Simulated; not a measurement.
A crystal relaxed with r2SCAN in a PAW code has space group Imm2 (No. 44) and a = 3.534 Å, b = 10.615 Å, c = 5.022 Å.

```json
{"atom": "P", "site": "2a", "x": "0.0000", "y": "0.0000", "z": "0.9943"}
{"atom": "Xx", "site": "2b", "x": "0.5000", "y": "0.0000", "z": "0.2077"}
{"atom": "Sb", "site": "4d", "x": "0.0000", "y": "0.3360", "z": "0.0012"}
{"atom": "Xx", "site": "4d", "x": "0.5000", "y": "0.3488", "z": "0.2728"}
```

With r2SCAN the valence top lies at Γ and the conduction bottom at G₀–X (0.62 of the way from G₀), 0.59 eV higher; the smallest vertical gap, at X, is 1.04 eV. The HSE06 gap is indirect, 1.03 eV (Γ to G₀–X (0.62 of the way from G₀)), below the direct gap of 1.48 eV at X. Meshes: r2SCAN 8×8×8, HSE06 6×6×6.

Q: Which element is Xx?
A. In
B. B
C. Ga
D. Tl

A: B. Xx is B: B3Sb2P as one 6-atom ordering (Imm2) on the zincblende lattice. P is surrounded by 4 B at 1.95–2.07 Å; B is surrounded by 2 P at 2.07 Å and 2 Sb at 2.28 Å; Sb is surrounded by 4 B at 2.24–2.28 Å; B is surrounded by 1 P at 1.95 Å and 3 Sb at 2.24–2.27 Å.

All values are calculated for a non-magnetic cell, which may be hypothetical.

Spin-orbit coupling is left out, which matters wherever the heavy atoms make up the band edges.

Where an edge lies off the special points, it is a point of the mesh or the k point where a search put PBE's edge or least direct gap, reused for the other functionals, whose own edges may lie a little apart.

Cost: 6 timed runs behind this (inputs of 6 atoms) took 19 s to 11 min of wall time each (median 1.7 min), on 4 threads of Intel Xeon at 2.5 GHz (Skylake/Cascade Lake). Among them: PBE band structure, 19 s; r2SCAN single point, 27 s; r2SCAN relaxation, 92 s; PBE relaxation, 1.8 min; HSE06 single point, 11 min. The times give a sense of scale, and aren't a controlled comparison. The hosts were shared with other jobs. The program was a development build.
